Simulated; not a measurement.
## WO2: Quadrupolar parameters

The cell is a measured structure from the Crystallography Open Database (COD), ions relaxed with PBE at fixed cell.

```
W O
1.0
     5.57690    0.00000    0.00000
     0.00000    4.89860    0.00000
    -2.89005    0.00000    4.87166
W O
4 8
Direct
  0.23042 0.99335 0.01442
  0.76958 0.49335 0.48558
  0.76958 0.00665 0.98558
  0.23042 0.50665 0.51442
  0.11348 0.21999 0.23509
  0.88652 0.71999 0.26491
  0.88652 0.78001 0.76491
  0.11348 0.28001 0.73509
  0.39063 0.69832 0.29749
  0.60937 0.19832 0.20251
  0.60937 0.30168 0.70251
  0.39063 0.80168 0.79749
```

Atom numbers follow the list; atoms alike are taken as one site, whose name carries the number of the first.

Method: Kohn–Sham DFT, r2SCAN, plane waves and PAW, scalar-relativistic, collinear spin, 500 eV cutoff, Γ-centred 8×8×8 k-points, Fermi–Dirac smearing 0.05 eV. Start moments as typed (μB): 2 on each W, none on the rest.

C_Q = eQV_zz/h, which is 24.18 MHz for Q = 1 b and V_zz = 10²¹ V/m²; η = (V_xx − V_yy)/V_zz. Directions are in the Cartesian axes of the cell vectors above, for the atom listed; none is given where the gradient is under 0.02 or η is above 0.95.

```csv
site,first atom,first shell,V_zz (10²¹ V/m²),η,"direction of V_zz (x, y, z)"
W,1,6 O at 1.96–2.08 Å,-8.55,0.84,0.99 0.10 0.05
O5,5,3 W at 1.96–2.01 Å; also 1 W at 3.20 Å,3.34,0.69,-0.04 0.70 0.71
O9,9,3 W at 2.00–2.08 Å; also 1 W at 3.34 Å,-2.83,0.75,0.08 0.69 0.72
```

The largest force is 0.6 eV/Å, so the atoms aren't at the calculated equilibrium and relaxing them would move these values. The program didn't check the stability of this electronic state in full, so a lower one may lie near. With no gap above 0.1 eV, as in a metal, the gradients converge slowly in k; expect changes of a tenth or more on a denser mesh. Without spin–orbit coupling the gradients at and beside W can be off by some per cent, at some sites by more. The start moments die out, and the run ends without spin.

The run behind this (12 atoms in its input) needed 3.2 min (wall time) on 4 threads of Arm Neoverse V2, with a peak memory of 2.7 GiB. Command: `dft run input.yaml --threads 4 --pin off --max-ram 8192MiB --backend cpu --events-out ev --progress --plain --runs-dir out`. The host was shared, so the time is rough. The program was a development build.
